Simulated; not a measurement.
Input

```yaml
crystal:
  lattice:
    - [2.6227401023, 0.0, 0.0]
    - [0.0, 2.6227401023, 0.0]
    - [0.0, 0.0, 2.6227401023]
  atoms:
    - { symbol: Ti, position: [0.0, 0.0, 0.0] }
hamiltonian:
  xc: lda
  pseudopotentials:
    kind: paw
    paw:
      Ti: "pseudopotentials/Ti.paw"
basis:
  ecutwfc: 420
  fft_grid_basis: typed
kpoints:
  mp_grid: { grid: [14, 14, 14], shift: [0, 0, 0] }
magnetization:
  spin_polarized: false
scf:
  occupations: { method: fermi_dirac, width: 0.1 }
  lower_state_search: "off"
output:
  stress: true
```

Output

```
Warning: the record states the generating functional pbe (its physics header spells it `PBE`), which answers neither for hamiltonian.xc's functional nor for the lda family's — results may be inconsistent (PPs are generated against a specific XC)
Engine: dft, aarch64-unknown-linux-gnu
Pseudopotentials: kind: paw
Pseudopotential: Ti, paw, valence charge 12, recommended cutoff 420 eV (normal) 
Functional definition: SPW92
  exchange = slater_x
  correlation = pw_c
Crystal: 1 atoms, lattice volume = 18.041 Å³
Basis set: ecut = 420 eV, 365 PW (Γ)
Bands: 10, of which v1, the nominal top of the filled ones, is band 6 counted from 1 (5 counted from 0)
Symmetry: 48 space group operations
Space group: Pm-3m (ITA 221), of the structure as read, at distance tolerance 2.6e-5 Å
k-points: 120 of 2744
Non-local potential: Ti, projectors of the file, l = 0: 3, l = 1: 2, l = 2: 3, l = 3: 1
PAW form: soft (Blöchl's): semilocal exchange-correlation on the pseudo side does not see the compensation charge
PAW frozen core: Ti, regenerated for the run's functional, and the local potential with it (the file was generated under x = pbe(κ = 0.804, μ = 0.2195149727645171), c = pbe(β = 0.06672455060314922))
PAW one-centre angular grid: Ti, 590 points (default); XC on 64 Gauss nodes
Initial density: superposition of atomic densities (neutral atoms: chi_scale 0, normalization atom), corrected by the library's trained network
Initial wavefunctions: pseudopotential atomic-orbital guess
Functional: x = slater, c = lda
SCF iter   1: F=—  HF=-2449.517420 eV  |F-HF|=—  |Δ(HF+E_count)|=         —  Δρ=6.74e-3  dr2=1.03e-2  ethr=1.77e-3  ⟨swp⟩=4.8  Hψ=6746  notcnv=0
SCF iter   2: F=—  HF=-2449.515175 eV  |F-HF|=—  |Δ(HF+E_count)|=   2.24e-3  Δρ=4.24e-3  dr2=3.60e-3  ethr=8.62e-5  ⟨swp⟩=1.0  Hψ=2160  notcnv=0
SCF iter   3: F=—  HF=-2449.514263 eV  |F-HF|=—  |Δ(HF+E_count)|=   9.12e-4  Δρ=1.33e-3  dr2=3.45e-4  ethr=3.00e-5  ⟨swp⟩=1.3  Hψ=1262  notcnv=0
SCF iter   4: F=—  HF=-2449.514146 eV  |F-HF|=—  |Δ(HF+E_count)|=   1.18e-4  Δρ=2.51e-4  dr2=8.14e-6  ethr=2.87e-6  ⟨swp⟩=2.9  Hψ=2048  notcnv=0
SCF iter   5: F=—  HF=-2449.514148 eV  |F-HF|=—  |Δ(HF+E_count)|=   2.50e-6  Δρ=3.36e-5  dr2=1.74e-7  ethr=6.78e-8  ⟨swp⟩=2.3  Hψ=1587  notcnv=0
SCF iter   6: F=-2449.514148 eV  HF=-2449.514148 eV  |F-HF|=3.46e-11  |Δ(HF+E_count)|=   9.59e-9  Δρ=1.12e-6  dr2=9.50e-11  ethr=8.33e-10  ⟨swp⟩=4.0  Hψ=3464  notcnv=0
SCF 1 converged in 6 iterations: F = -2449.514148 eV  dr2 = 9.50e-11
SCF converged after 6 iterations
Free energy (F): -2449.514148 eV
Harris-Foulkes:  -2449.514148 eV  (|F-HF|=3.46e-11)
Internal energy: -2449.442823 eV  (E = F + TS)
E sigma→0 (E₀):  -2449.478486 eV
Entropy (-TS):   -0.071326 eV (-71.326 meV/atom)
Fermi energy:    12.268680 eV
--- Per-component energies (eV) ---
  E_band       = -164.027084
  E_kinetic    = 274.099901
  E_local      = -882.402201  (includes V_loc(G=0)·N_el)
  E_nonlocal   = 14.226852
  E_hartree    = 362.481305
  E_xc         = -96.310818
  E_vxc        = -121.193141  (∫ρ·V_xc dr)
  E_paw        = -1000.274479  (= ΣΔE_a)
  E_vpaw       = -173.721478  (= ΣTr[D̂ρ^β])
  E_aug_tail   = 0.000106  (compensation charges beyond the density's cutoff)
  E_ewald      = -1121.589440
  E_core_change = 0.325950  (= ΣΔE_core)
  E_smearing   = -0.071326  (= −TS)
  E_closure    = 0.000000  (closes the sum)
  Σ components = -2449.514148   (vs F -2449.514148, Δ=0.00e0)
--- Stress (GPa, compression-positive) ---
       -6.294978       0.000000       0.000000
        0.000000      -6.294978       0.000000
       -0.000000       0.000000      -6.294978
  P = ⅓ Tr σ = -6.2950 GPa (-62.950 kbar)
```

The run behind this took 0.88 s on 2 threads (processor not recorded). The program was a development build.
